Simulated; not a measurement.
BeSe (zincblende) at its r2SCAN geometry. One r2SCAN run serves as the base. The settings are then varied one at a time, some on purpose to values that make no sense. Doubtful ones may also carry a cap on iterations. All numbers are computed, and spin polarisation is off unless an edit sets a moment.

Base input:
```yaml
crystal:
  lattice:
    - [0.0, 2.5810353763, 2.5810353763]
    - [2.5810353763, 0.0, 2.5810353763]
    - [2.5810353763, 2.5810353763, 0.0]
  atoms:
    - { symbol: Be, position: [0.0, 0.0, 0.0] }
    - { symbol: Se, position: [0.25, 0.25, 0.25] }
kpoints:
  mp_grid: { grid: [6, 6, 6] }
hamiltonian:
  xc: r2scan
scf:
  occupations: { method: fixed }
  n_extra_bands: 4
output:
  forces: true
  stress: true
  eigenvalues: true
  write_density: true
  write_potential: true
  elf: true
  volumetric_format: npy
```

Base results:
```
Basis set: ecut = 500 eV, 893 PW (Γ)
Symmetry: 24 space group operations
Space group: F-43m (ITA 216)
k-points: 16 of 216 (time reversal used)
SCF converged after 6 iterations
Free energy (F): -5573.337098 eV
Fermi energy:    6.598473 eV
--- Stress (GPa, compression-positive) ---
        0.034558       0.000000       0.000000
        0.000000       0.034558       0.000000
        0.000000       0.000000       0.034558
  P = ⅓ Tr σ = 0.0346 GPa (0.346 kbar)
```
The gap over this mesh is 3.124 eV.

Command: `dft run input.yaml --threads 4 --pin off --max-ram 3686MiB --backend cpu --events-out ev --progress --plain --runs-dir out`. It took 1.8 s on 4 threads of Arm Neoverse N1, with other jobs on the host, load about 0.9 per core; peak host memory 0.43 GiB.

**Question.** The input is altered as follows. How does the run end?
```yaml
scf:
  max_iter: 3
```

**Answer.** The run did not converge. It stopped after 3 iterations; the base needs 6. Nothing that it printed is a property of the solid.
```
SCF iter   1: HF=-5573.285281 eV  Δρ=5.08e-3  dr2=1.32e-2
SCF iter   2: HF=-5573.336530 eV  Δρ=2.23e-3  dr2=1.53e-3
SCF iter   3: HF=-5573.337042 eV  Δρ=7.32e-4  dr2=1.13e-4
```
```
Error: did not converge after 3 iterations: dr2 = 1.13e-4 (threshold 1.00e-7), under the density mixer `msr1`, which `scf.mixing.algorithm: auto` chose by the deck's other keys (type `scf.mixing.algorithm: msr1` to keep it) […]
```

**Question.** What happens with this change?
```yaml
hamiltonian:
  xc: hse6
```

**Answer.** The input is refused before any iteration.
```
Error: YAML parse error: line 12 column 7: hamiltonian.xc: unknown variant `hse6`, expected one of […]
```

One of the further runs printed
```
SCF converged after 6 iterations
Free energy (F): -5573.344702 eV
Internal energy: -5573.300333 eV  (E = F + TS)
E sigma→0 (E₀):  -5573.322517 eV
Entropy (-TS):   -0.044369 eV (-22.185 meV/atom)
Fermi energy:    8.386150 eV
--- Stress (GPa, compression-positive) ---
        0.045092       0.000000       0.000000
        0.000000       0.045092       0.000000
        0.000000       0.000000       0.045092
  P = ⅓ Tr σ = 0.0451 GPa (0.451 kbar)
--- Band table (eV; the first three rows and the last of 16) ---
  k-point 0: bands = […, -40.7857, -40.7857, -7.6701, 6.5927, 6.5927, 6.5927, 11.6300, 12.1926, 12.1926, 12.1926]
  k-point 1: bands = […, -40.7857, -40.7857, -7.3921, 4.5864, 6.2529, 6.2529, 11.7723, 12.7598, 12.7598, 14.0966]
  k-point 2: bands = […, -40.7856, -40.7856, -6.7161, 1.9464, 5.7274, 5.7274, 11.5861, 13.2185, 13.2185, 16.7953]
  k-point 15: bands = […, -40.7860, -40.7851, -5.7740, 1.8090, 3.1352, 3.4342, 11.7231, 13.0758, 16.2959, 16.9570]
```

**Question.** Which setting had been changed?
A. basis.ecutwfc: 750
B. accuracy: high
C. scf.convergence.dr2_threshold: 1e-12
D. scf.occupations: fermi_dirac 0.5

**Answer.** D. The free energy moves by -3.8 meV an atom, the mean stress by +0.01 GPa and the gap on the mesh by +0.003 eV (to 3.127). The term −TS is -22 meV an atom. A width of 0.5 eV moves electrons across a gap of 3.12 eV: this is no longer the ground state.

**Question.** These lines are set or replaced. What follows?
```yaml
scf:
  mixing: { beta: 1.0 }
  max_iter: 84
```

**Answer.** It converges in 6 iterations, as the base does. The result is the base's, as it should be for a key that only affects how the solution is found.

**Question.** Predict the outcome of this edit.
```yaml
scf:
  max_iter: 5
```

**Answer.** The calculation stopped without meeting its thresholds. It stopped after 5 iterations; the base needs 6. Nothing that it printed is a property of the solid.
```
SCF iter   1: HF=-5573.285385 eV  Δρ=5.28e-3  dr2=1.45e-2
SCF iter   2: HF=-5573.336486 eV  Δρ=2.20e-3  dr2=1.30e-3
SCF iter   3: HF=-5573.337025 eV  Δρ=8.62e-4  dr2=1.73e-4
SCF iter   4: HF=-5573.337096 eV  Δρ=1.41e-4  dr2=4.12e-6
SCF iter   5: HF=-5573.337097 eV  Δρ=2.17e-5  dr2=1.54e-7
```
```
Error: did not converge after 5 iterations: dr2 = 1.54e-7 (threshold 1.00e-7), under the density mixer `msr1`, which `scf.mixing.algorithm: auto` chose by the deck's other keys (type `scf.mixing.algorithm: msr1` to keep it) […]
```

The runs are scalar-relativistic, without spin-orbit coupling.
